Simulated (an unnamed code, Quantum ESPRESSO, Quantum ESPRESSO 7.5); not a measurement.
# Li(100), 5 layers, one monolayer of B on hollow sites: vacuum level and surface dipole

How much energy does it take to lift an electron out of Li(100), 5 layers, one monolayer of B on hollow sites, and how far do the settings matter?

Main program and level: Quantum ESPRESSO 7.5; plane-wave DFT, PBE, GBRV ultrasoft pseudopotentials (geometry and cross-check by the unnamed code with PAW datasets; geometry under PBE).

**1. The structure**

The cell holds 6 atoms: 5 Li and 1 B. Its edges and angles: a = 3.490 Å, b = 3.490 Å, c = 25.980 Å, α = 90.0°, β = 90.0°, γ = 90.0°. It derives from Li. Vacuum lies along c.

**2. Geometry from the unnamed code**

A relaxation in the unnamed code fixes the structure of this slab for the runs on it.

Contents of input.yaml:

```yaml
crystal:
  lattice:
    - [3.49, 0.0, 0.0]
    - [0.0, 3.49, 0.0]
    - [0.0, 0.0, 25.98]
  atoms:
    - { symbol: Li, position: [0.0, 0.0, 0.3194765204] }
    - { symbol: Li, position: [0.5, 0.5, 0.386643572] }
    - { symbol: Li, position: [0.0, 0.0, 0.4538106236] }
    - { symbol: Li, position: [0.5, 0.5, 0.5209776751] }
    - { symbol: Li, position: [0.0, 0.0, 0.5881447267] }
    - { symbol: B, position: [0.5, 0.5, 0.6153620778] }
kpoints:
  mp_grid: { grid: [8, 8, 1] }
hamiltonian:
  xc: pbe
scf:
  occupations: { method: fermi_dirac, width: 0.1 }
  convergence: { dr2_threshold: 1.0e-08 }
efield:
  axis: 3
  dipole_correction: true
  ramp_position: 0.97
  ramp_width: 0.04
relax:
  f_tol: 0.01
  constraints: [{ sites: [0, 1, 2] }]
output:
  write_potential: true
  write_density: true
  volumetric_format: npy
```

Command:

```bash
$ dft run input.yaml --threads 2 --pin off --max-ram 4096MiB --backend cpu --events-out ev --progress --plain --runs-dir out
```

Numbers of over 12 decimals in the logs are rounded to 6 here.

Output:

```text
Engine: dft, aarch64-unknown-linux-gnu
Pseudopotentials: kind: paw
Pseudopotential: Li, paw, valence charge 3, recommended cutoff 420 eV (normal), Li.paw
Pseudopotential: B, paw, valence charge 3, recommended cutoff 420 eV (normal), B.paw
Functional definition: PBE
  parameter kappa = 0.804
  parameter beta = 0.066725
  exchange = pbe_x(kappa = kappa, mu = beta*pi^2/3)
  correlation = pbe_c(beta = beta)
Crystal: 6 atoms, lattice volume = 316.439 Å³
Basis set: ecut = 420 eV, 6131 PW (Γ), exchange–correlation on 48×48×360 points (8 copies of the dense FFT grid, shifted against one another)
Bands: 15, of which v1, the nominal top of the filled ones, is band 9 counted from 1 (8 counted from 0)
Symmetry: 8 space group operations
Space group: P4mm (ITA 99), of the structure as read, at distance tolerance 6.8e-5 Å
k-points: 15 of 64
Non-local potential: Li, projectors of the file, l = 0: 3, l = 1: 2, l = 2: 1
Non-local potential: B, projectors of the file, l = 0: 2, l = 1: 2, l = 2: 1
PAW form: soft (Blöchl's): semilocal exchange-correlation on the pseudo side does not see the compensation charge
PAW one-centre angular grid: Li, 110 points (default); XC on 64 Gauss nodes
PAW one-centre angular grid: B, 110 points (default); XC on 64 Gauss nodes
Initial density: superposition of atomic densities (neutral atoms: chi_scale 0, normalization atom), corrected by the library's trained network
Initial wavefunctions: pseudopotential atomic-orbital guess
Functional: x = pbe(κ = 0.804, μ = 0.219515), c = pbe(β = 0.066725)
SCF iter   1: F=—  HF=-1175.480259 eV  |F-HF|=—  |Δ(HF+E_count)|=         —  Δρ=1.51e-3  dr2=2.17e-1  ethr=1.77e-3  p=-0.151 e·Å  D=-8.61e-2 V/Å  ΔV_dip=2.24 eV  dr2_dipole=1.05e-1  V_vac-E_F(+/−)=5.03/2.79 eV  ⟨swp⟩=8.5  Hψ=1635  notcnv=0
efield: sawtooth ramp at fractional position 0.9700 (set: `efield.ramp_position`, or a place that a band, a saddle search or an elastic batch's reference lends), width 0.0400; the density the first Hamiltonian is built on has a dipole p = -0.151 e·Å; the dipole correction subtracts the counter field D = -8.61e-2 V/Å, which shifts the + side's vacuum level by +2.24 eV against the − side's; the planar-averaged density in the ramp window peaks in size at 1.1e-5 e/Å³
preconditioner: auto → LDOS  [metal: Δε(μ)=0.087 eV  Ē_g=4.064 eV  σ=0.100 eV  W_gap=0.21  n_scr=12 (ndim 8)  ℏωp=5.9 eV  f_vac=0.536  D(μ)=2.78/eV (n_scr^D=10)  β→1.0]
SCF iter   2: F=—  HF=-1175.475577 eV  |F-HF|=—  |Δ(HF+E_count)|=   4.68e-3  Δρ=5.72e-4  dr2=8.88e-3  ethr=1.21e-3  p=-0.142 e·Å  D=-8.13e-2 V/Å  ΔV_dip=2.11 eV  dr2_dipole=3.28e-3  V_vac-E_F(+/−)=5.08/2.97 eV  ⟨swp⟩=1.4  Hψ=352  notcnv=0
SCF iter   3: F=—  HF=-1175.475344 eV  |F-HF|=—  |Δ(HF+E_count)|=   2.33e-4  Δρ=1.96e-4  dr2=1.77e-4  ethr=4.94e-5  p=-0.143 e·Å  D=-8.18e-2 V/Å  ΔV_dip=2.12 eV  dr2_dipole=3.06e-6  V_vac-E_F(+/−)=5.07/2.95 eV  ⟨swp⟩=1.3  Hψ=232  notcnv=0
SCF iter   4: F=—  HF=-1175.475375 eV  |F-HF|=—  |Δ(HF+E_count)|=   3.06e-5  Δρ=8.17e-5  dr2=4.54e-5  ethr=9.85e-7  p=-0.143 e·Å  D=-8.17e-2 V/Å  ΔV_dip=2.12 eV  dr2_dipole=4.51e-7  V_vac-E_F(+/−)=5.06/2.94 eV  ⟨swp⟩=2.1  Hψ=280  notcnv=0
SCF iter   5: F=—  HF=-1175.475333 eV  |F-HF|=—  |Δ(HF+E_count)|=   4.22e-5  Δρ=2.18e-5  dr2=4.73e-6  ethr=2.52e-7  p=-0.142 e·Å  D=-8.14e-2 V/Å  ΔV_dip=2.12 eV  dr2_dipole=7.33e-7  V_vac-E_F(+/−)=5.05/2.94 eV  ⟨swp⟩=2.0  Hψ=283  notcnv=0
SCF iter   6: F=—  HF=-1175.475336 eV  |F-HF|=—  |Δ(HF+E_count)|=   2.85e-6  Δρ=4.99e-6  dr2=3.00e-7  ethr=2.63e-8  p=-0.142 e·Å  D=-8.14e-2 V/Å  ΔV_dip=2.11 eV  dr2_dipole=1.43e-9  V_vac-E_F(+/−)=5.05/2.94 eV  ⟨swp⟩=2.0  Hψ=279  notcnv=0
SCF iter   7: F=-1175.475336 eV  HF=-1175.475336 eV  |F-HF|=1.81e-8  |Δ(HF+E_count)|=   6.63e-8  Δρ=1.07e-6  dr2=9.22e-9  ethr=5.56e-11  p=-0.142 e·Å  D=-8.13e-2 V/Å  ΔV_dip=2.11 eV  dr2_dipole=1.69e-10  V_vac-E_F(+/−)=5.05/2.94 eV  ⟨swp⟩=6.6  Hψ=1268  notcnv=0
SCF 1 converged in 7 iterations: F = -1175.475336 eV  dr2 = 9.22e-9
  greatest PAW one-centre occupation: 1.000 electrons in one spin orbital (limit 2), on the Li atom at site 0 (counted from 0), in its partial waves of l = 0
relax step   1: F+E_penalty+E_count = -1175.47533574 eV  Δ(F+E_penalty+E_count) = +0.000e0 eV  max|allowed force component| = 8.098e-1 eV/Å  Δτ_max = 0.0000 Å  (7 SCF iters, accepted)
Initial density: handed on by an earlier stage of this run
Initial wavefunctions: those handed on with the density
iter 1 solved again at ethr=3.06e-3 eV; its pass at ethr=3.10e-3 eV (dr2=5.52e-1 eV) is discarded
SCF iter   1: F=—  HF=-1175.697755 eV  |F-HF|=—  |Δ(HF+E_count)|=         —  Δρ=3.33e-3  dr2=5.47e-1  ethr=3.06e-3  p=-0.142 e·Å  D=-8.13e-2 V/Å  ΔV_dip=2.11 eV  dr2_dipole=1.83e-1  V_vac-E_F(+/−)=5.17/3.06 eV  ⟨swp⟩=1.0  Hψ=1170  notcnv=0
efield: sawtooth ramp at fractional position 0.9700 (set: `efield.ramp_position`, or a place that a band, a saddle search or an elastic batch's reference lends), width 0.0400; the density the first Hamiltonian is built on has a dipole p = -0.142 e·Å; the dipole correction subtracts the counter field D = -8.13e-2 V/Å, which shifts the + side's vacuum level by +2.11 eV against the − side's; the planar-averaged density in the ramp window peaks in size at 9.4e-7 e/Å³
preconditioner: auto → LDOS  [metal: Δε(μ)=0.195 eV  Ē_g=4.130 eV  σ=0.100 eV  W_gap=0.44  n_scr=12 (ndim 8)  ℏωp=5.9 eV  f_vac=0.537  D(μ)=3.04/eV (n_scr^D=10)  β→1.0]
SCF iter   2: F=—  HF=-1175.676888 eV  |F-HF|=—  |Δ(HF+E_count)|=   2.09e-2  Δρ=1.24e-3  dr2=1.84e-2  ethr=3.04e-3  p=-0.140 e·Å  D=-7.99e-2 V/Å  ΔV_dip=2.08 eV  dr2_dipole=5.68e-3  V_vac-E_F(+/−)=4.98/2.91 eV  ⟨swp⟩=1.4  Hψ=232  notcnv=0
SCF iter   3: F=—  HF=-1175.677103 eV  |F-HF|=—  |Δ(HF+E_count)|=   2.15e-4  Δρ=4.02e-4  dr2=1.55e-3  ethr=1.02e-4  p=-0.134 e·Å  D=-7.65e-2 V/Å  ΔV_dip=1.99 eV  dr2_dipole=9.36e-7  V_vac-E_F(+/−)=4.93/2.94 eV  ⟨swp⟩=1.5  Hψ=333  notcnv=0
SCF iter   4: F=—  HF=-1175.676960 eV  |F-HF|=—  |Δ(HF+E_count)|=   1.43e-4  Δρ=1.81e-4  dr2=2.42e-4  ethr=8.61e-6  p=-0.130 e·Å  D=-7.45e-2 V/Å  ΔV_dip=1.94 eV  dr2_dipole=1.26e-5  V_vac-E_F(+/−)=4.87/2.94 eV  ⟨swp⟩=2.0  Hψ=276  notcnv=0
SCF iter   5: F=—  HF=-1175.676977 eV  |F-HF|=—  |Δ(HF+E_count)|=   1.70e-5  Δρ=4.27e-5  dr2=1.06e-5  ethr=1.35e-6  p=-0.128 e·Å  D=-7.34e-2 V/Å  ΔV_dip=1.91 eV  dr2_dipole=1.08e-6  V_vac-E_F(+/−)=4.84/2.93 eV  ⟨swp⟩=2.0  Hψ=279  notcnv=0
[...]
SCF iter   3: F=—  HF=-1175.719272 eV  |F-HF|=—  |Δ(HF+E_count)|=   1.39e-4  Δρ=2.10e-4  dr2=3.94e-4  ethr=6.96e-6  p=-0.112 e·Å  D=-6.40e-2 V/Å  ΔV_dip=1.66 eV  dr2_dipole=1.54e-8  V_vac-E_F(+/−)=4.59/2.93 eV  ⟨swp⟩=2.0  Hψ=305  notcnv=0
SCF iter   4: F=—  HF=-1175.719255 eV  |F-HF|=—  |Δ(HF+E_count)|=   1.76e-5  Δρ=9.40e-5  dr2=4.48e-5  ethr=2.19e-6  p=-0.109 e·Å  D=-6.25e-2 V/Å  ΔV_dip=1.62 eV  dr2_dipole=8.79e-7  V_vac-E_F(+/−)=4.55/2.92 eV  ⟨swp⟩=2.0  Hψ=281  notcnv=0
SCF iter   5: F=—  HF=-1175.719255 eV  |F-HF|=—  |Δ(HF+E_count)|=   6.56e-7  Δρ=2.94e-5  dr2=3.75e-6  ethr=2.49e-7  p=-0.109 e·Å  D=-6.21e-2 V/Å  ΔV_dip=1.61 eV  dr2_dipole=1.76e-8  V_vac-E_F(+/−)=4.54/2.92 eV  ⟨swp⟩=2.0  Hψ=280  notcnv=0
SCF iter   6: F=—  HF=-1175.719265 eV  |F-HF|=—  |Δ(HF+E_count)|=   9.97e-6  Δρ=6.27e-6  dr2=3.55e-7  ethr=2.08e-8  p=-0.109 e·Å  D=-6.21e-2 V/Å  ΔV_dip=1.61 eV  dr2_dipole=3.92e-9  V_vac-E_F(+/−)=4.54/2.92 eV  ⟨swp⟩=2.0  Hψ=281  notcnv=0
SCF iter   7: F=—  HF=-1175.719266 eV  |F-HF|=—  |Δ(HF+E_count)|=   2.78e-7  Δρ=1.65e-6  dr2=1.79e-8  ethr=1.97e-9  p=-0.109 e·Å  D=-6.21e-2 V/Å  ΔV_dip=1.61 eV  dr2_dipole=1.15e-9  V_vac-E_F(+/−)=4.54/2.92 eV  ⟨swp⟩=2.0  Hψ=267  notcnv=0
SCF iter   8: F=-1175.719266 eV  HF=-1175.719266 eV  |F-HF|=1.11e-9  |Δ(HF+E_count)|=   4.45e-8  Δρ=3.47e-7  dr2=1.53e-9  ethr=5.56e-11  p=-0.109 e·Å  D=-6.21e-2 V/Å  ΔV_dip=1.61 eV  dr2_dipole=1.60e-12  V_vac-E_F(+/−)=4.54/2.92 eV  ⟨swp⟩=8.0  Hψ=1039  notcnv=0
SCF 3 converged in 8 iterations: F = -1175.719266 eV  dr2 = 1.53e-9
  greatest PAW one-centre occupation: 1.000 electrons in one spin orbital (limit 2), on the Li atom at site 3 (counted from 0), in its partial waves of l = 0
relax step   3: F+E_penalty+E_count = -1175.71926577 eV  Δ(F+E_penalty+E_count) = -4.234e-2 eV  max|allowed force component| = 7.057e-2 eV/Å  Δτ_max = 0.1750 Å  (8 SCF iters, accepted)
[...]
relax step   4: F+E_penalty+E_count = -1175.72007486 eV  Δ(F+E_penalty+E_count) = -8.091e-4 eV  max|allowed force component| = 1.737e-2 eV/Å  Δτ_max = 0.0252 Å  (7 SCF iters, accepted)
SCF iter   1: F=—  HF=-1175.720273 eV  |F-HF|=—  |Δ(HF+E_count)|=         —  Δρ=2.54e-4  dr2=3.44e-3  ethr=1.19e-4  p=-0.108 e·Å  D=-6.18e-2 V/Å  ΔV_dip=1.61 eV  dr2_dipole=9.37e-4  V_vac-E_F(+/−)=4.53/2.92 eV  ⟨swp⟩=2.2  Hψ=577  notcnv=0
efield: sawtooth ramp at fractional position 0.9700 (set: `efield.ramp_position`, or a place that a band, a saddle search or an elastic batch's reference lends), width 0.0400; the density the first Hamiltonian is built on has a dipole p = -0.108 e·Å; the dipole correction subtracts the counter field D = -6.18e-2 V/Å, which shifts the + side's vacuum level by +1.61 eV against the − side's; the planar-averaged density in the ramp window peaks in size at 7.7e-7 e/Å³
preconditioner: auto → LDOS  [metal: Δε(μ)=0.058 eV  Ē_g=4.124 eV  σ=0.100 eV  W_gap=0.14  n_scr=12 (ndim 8)  ℏωp=5.9 eV  f_vac=0.540  D(μ)=3.21/eV (n_scr^D=10)  β→1.0]
SCF iter   2: F=—  HF=-1175.720114 eV  |F-HF|=—  |Δ(HF+E_count)|=   1.59e-4  Δρ=8.18e-5  dr2=8.03e-5  ethr=1.91e-5  p=-0.109 e·Å  D=-6.21e-2 V/Å  ΔV_dip=1.61 eV  dr2_dipole=2.23e-7  V_vac-E_F(+/−)=4.53/2.92 eV  ⟨swp⟩=1.1  Hψ=346  notcnv=0
SCF iter   3: F=—  HF=-1175.720131 eV  |F-HF|=—  |Δ(HF+E_count)|=   1.70e-5  Δρ=3.26e-5  dr2=1.56e-5  ethr=4.46e-7  p=-0.108 e·Å  D=-6.20e-2 V/Å  ΔV_dip=1.61 eV  dr2_dipole=3.44e-7  V_vac-E_F(+/−)=4.53/2.92 eV  ⟨swp⟩=1.7  Hψ=252  notcnv=0
SCF iter   4: F=—  HF=-1175.720132 eV  |F-HF|=—  |Δ(HF+E_count)|=   1.18e-6  Δρ=1.30e-5  dr2=1.90e-6  ethr=8.68e-8  p=-0.108 e·Å  D=-6.20e-2 V/Å  ΔV_dip=1.61 eV  dr2_dipole=4.47e-7  V_vac-E_F(+/−)=4.53/2.92 eV  ⟨swp⟩=1.0  Hψ=225  notcnv=0
SCF iter   5: F=—  HF=-1175.720136 eV  |F-HF|=—  |Δ(HF+E_count)|=   3.80e-6  Δρ=3.98e-6  dr2=6.81e-8  ethr=1.06e-8  p=-0.108 e·Å  D=-6.20e-2 V/Å  ΔV_dip=1.61 eV  dr2_dipole=1.40e-9  V_vac-E_F(+/−)=4.53/2.92 eV  ⟨swp⟩=1.9  Hψ=255  notcnv=0
SCF iter   6: F=-1175.720136 eV  HF=-1175.720136 eV  |F-HF|=1.34e-8  |Δ(HF+E_count)|=   1.11e-7  Δρ=1.04e-6  dr2=5.95e-9  ethr=5.56e-11  p=-0.108 e·Å  D=-6.20e-2 V/Å  ΔV_dip=1.61 eV  dr2_dipole=4.64e-10  V_vac-E_F(+/−)=4.53/2.92 eV  ⟨swp⟩=8.1  Hψ=1093  notcnv=0
SCF 5 converged in 6 iterations: F = -1175.720136 eV  dr2 = 5.95e-9
relax step   5: F+E_penalty+E_count = -1175.72013627 eV  Δ(F+E_penalty+E_count) = -6.141e-5 eV  max|allowed force component| = 1.028e-3 eV/Å  Δτ_max = 0.0130 Å  (6 SCF iters, accepted)
NSCF: frozen V_eff on 15 k-points
the band table was solved once a step of the walk had ended and its energy, with any forces and stress, was formed, with the checks that follow a solve (1691 applications of the Hamiltonian). They found nothing against the state; the energy, forces and stress were not computed again (output.eigenvalues in the input reference)
WARN: The output density's exchange-correlation potential varies sharply where the density is thin. Do not read a vacuum level from v_tot or v_xc, or from such a field of the output density. On a cell that repeats whose density bears no net charge and no dipole along the vacuum's axis use v_es (v_loc + v_h of the components); under efield.dipole_correction with no amplitude use v_es + v_field, which holds any externa [...]
SCF converged after 6 iterations
Free energy (F): -1175.720136 eV
Harris-Foulkes:  -1175.720136 eV  (|F-HF|=1.34e-8)
Internal energy: -1175.616415 eV  (E = F + TS)
E sigma→0 (E₀):  -1175.668276 eV
Entropy (-TS):   -0.103721 eV (-17.287 meV/atom)
Fermi energy:    -1.925136 eV
Dipole field:    D = -0.061933 V/Å  (p = -0.108306 e·Å, saw-weighted, corrected)
Work function:   Φ+ = 4.5282 eV   Φ− = 2.9192 eV
Levels:          The Fermi level and band energies are counted from a zero that moves with the ramp; work functions are not
--- Per-component energies (eV) ---
  E_band       = -516.964208
  E_kinetic    = 140.675670
  E_local      = -4843.042296  (includes V_loc(G=0)·N_el)
  E_nonlocal   = -151.425524
  E_hartree    = 2249.419185
  E_xc         = -77.304372
  E_vxc        = -96.050539  (∫ρ·V_xc dr)
  E_paw        = -183.373344  (= ΣΔE_a)
  E_vpaw       = -65.708862  (= ΣTr[D̂ρ^β])
  E_aug_tail   = 0.000061  (compensation charges beyond the density's cutoff)
  E_efield     = 0.003354  (sawtooth field / dipole correction)
  E_vefield    = -0.251285  (∫n·V_field dr)
  E_ewald      = 1689.430851
  E_smearing   = -0.103721  (= −TS)
  E_closure    = -0.000000  (closes the sum)
  Σ components = -1175.720136   (vs F -1175.720136, Δ=0.00e0)
--- Forces (eV/Å), atoms counted from 1 ---
  atom   1  Li    -0.00000000     0.00000000    -0.00875491
  atom   2  Li    -0.00000000     0.00000000     0.10467796
  atom   3  Li     0.00000000     0.00000000    -0.09578174
  atom   4  Li     0.00000000     0.00000000    -0.00102841
  atom   5  Li     0.00000000     0.00000000     0.00038526
  atom   6  B      0.00000000     0.00000000     0.00051555
  max |Σ_I F_I| component: 1.37e-5 eV/Å
--- Band table (eV; the first three rows and the last of 15) ---
  k-point 0: bands = [... 5 lower, -8.3210, -5.0160, -3.9176, -2.8942, -1.6145, -0.1143, -0.1143, 0.1729, ... 2 higher]
  k-point 1: bands = [... 5 lower, -8.2180, -4.8718, -3.7755, -2.7532, -1.4986, -0.7300, -0.0109, 0.3472, ... 2 higher]
  k-point 2: bands = [... 5 lower, -7.9345, -4.4405, -3.3712, -2.3565, -1.9752, -1.0666, 0.2639, 0.4539, ... 2 higher]
  k-point 14: bands = [... 5 lower, -6.0926, -3.1476, -3.1476, -1.1444, -1.1444, -0.6601, 0.3492, 0.3492, ... 2 higher]
--- Relaxed structure (5 steps of the walk, 5 accepted, 0 SCFs on fresh bases) ---
  F+E_penalty+E_count = -1175.72013627 eV   max|allowed force component| = 1.028e-3 eV/Å
  atoms:
    - { symbol: Li, position: [0.0, 0.0, 0.3194765204] }
    - { symbol: Li, position: [0.5, 0.5, 0.386643572] }
    - { symbol: Li, position: [0.0, 0.0, 0.4538106236] }
    - { symbol: Li, position: [0.5, 0.5, 0.519034] }
    - { symbol: Li, position: [0, 0.0, 0.603667] }
    - { symbol: B, position: [0.5, 0.5, 0.603922] }
```

It took 11 s on 2 threads of Arm Neoverse V2, shared host; peak memory 0.44 GiB; 21 s of CPU time.

Relaxation path:

| step | energy less that of the first step (eV) | largest force component (eV/Å) |
| --- | --- | --- |
| 1 | 0.0000 | 0.8098 |
| 2 | -0.2016 | 0.3502 |
| 3 | -0.2439 | 0.0706 |
| 4 | -0.2447 | 0.0174 |
| 5 | -0.2448 | 0.0010 |

The atoms that moved most (Å):

| atom | dx | dy | dz | length |
| --- | --- | --- | --- | --- |
| Li5 | 0.000 | 0.000 | 0.403 | 0.403 |
| B6 | 0.000 | 0.000 | -0.297 | 0.297 |
| Li4 | 0.000 | 0.000 | -0.050 | 0.050 |

The relaxed structure:

```cif
data_structure
_symmetry_space_group_name_H-M 'P 1'
_symmetry_Int_Tables_number 1
_cell_length_a 3.4900
_cell_length_b 3.4900
_cell_length_c 25.9800
_cell_angle_alpha 90.000
_cell_angle_beta 90.000
_cell_angle_gamma 90.000
_cell_volume 316.44
loop_
_atom_site_label
_atom_site_type_symbol
_atom_site_fract_x
_atom_site_fract_y
_atom_site_fract_z
_atom_site_occupancy
Li1 Li 0.00000 0.00000 0.31948 1
Li2 Li 0.50000 0.50000 0.38664 1
Li3 Li 0.00000 0.00000 0.45381 1
Li4 Li 0.50000 0.50000 0.51903 1
Li5 Li 0.00000 0.00000 0.60367 1
B6 B 0.50000 0.50000 0.60392 1
```

The relaxation lowers the energy by 41 meV an atom. Held were the atoms numbered 1, 2 and 3; the forces quoted are those on the free ones.

This step gave:

```
free energy                     : -1175.7201 eV
energy at zero smearing         : -1175.6683 eV
smearing term TS                : 0.1037 eV
Fermi energy                    : -1.925 eV
symmetry operations             : 8
work function of the upper face : 4.528 eV
work function of the lower face : 2.919 eV
dipole along the normal         : -0.1083 e·Å
```

(Continued in part 2 of 6.)

[Logs are printed without paths, hosts, clocks, repeated set-up lines and the standing remarks that a program may print on its own settings, such as how far it seeks lower states.]

[Hosts, paths, dates, database ids (printed as entryN), source tags and the programs' standing remarks are cut or masked in the printed files.]

[Maps of the electrostatic potential energy from the unnamed code leave out the sawtooth potential of an applied field or a dipole correction, so their vacuum need not be flat; planar profiles and work functions include it.]
